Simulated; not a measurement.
**SiS2: a single-point run**

Aim: a sound single-point run of SiS2. The structure is shown as the input types it. The cell is built on a prototype (CdI2 type) and needn't be the phase found in nature.

Computed with an electronic-structure code (density functional or hybrid calculation with the settings of its input, plane waves, unless a step's input says otherwise).

3 further runs of the same task are left out: 1 for a known fault of the program, 2 that didn't finish.

## 1. Starting point

Symmetry: P-3m1, No. 164, trigonal system. The conventional cell has a = 3.281 Å, b = 3.281 Å, c = 5.893 Å, α = 90.00°, β = 90.00°, γ = 120.00°. Around Si (site symmetry -3m) lie 6 S at 2.31 Å. Around S (site symmetry 3m) lie 3 Si at 2.31 Å.

As a file:

```
Si S
1.0
     3.28114    0.00000    0.00000
    -1.64057    2.84155    0.00000
     0.00000    0.00000    5.89254
Si S
1 2
Direct
  0.00000 0.00000 0.00000
  0.33333 0.66667 0.22289
  0.66667 0.33333 0.77711
```

## 2. Running it

input.yaml

```yaml
crystal:
  lattice:
    - [3.2811377179, 0.0, 0.0]
    - [-1.6405688589, 2.841548617, 0.0]
    - [0.0, 0.0, 5.8925371355]
  atoms:
    - { symbol: Si, position: [0.0, 0.0, 0.0] }
    - { symbol: S, position: [0.3333333333, 0.6666666667, 0.2228893843] }
    - { symbol: S, position: [0.6666666667, 0.3333333333, 0.7771106157] }
kpoints:
  mp_grid: { grid: [6, 6, 4] }
hamiltonian:
  xc: r2scan
scf:
  occupations: { method: cold, width: 1.5 }
  n_extra_bands: 4
output:
  forces: true
  stress: true
  eigenvalues: true
```

Command:

```sh
$ dft run input.yaml --threads 4 --pin off --max-ram 3686MiB --backend cpu --events-out ev --progress --plain --runs-dir out
```

**Question.** How will this run end, and is anything wrong with its input?

This run ends as converged. Convergence says nothing about whether the input makes sense.

In the input, scf.occupations.width is 1.5. A smearing of this width stands for electrons at many thousands of kelvin; it empties bonding states and fills antibonding ones.

To check: set scf.occupations.width to 0.2.

Time and hardware: of two timed runs behind this (inputs of 3 atoms), the shorter took 0.85 s of wall time and the longer 0.86 s, on 4 threads of Arm Neoverse V2. The hosts were shared with other jobs. The program was a development build.
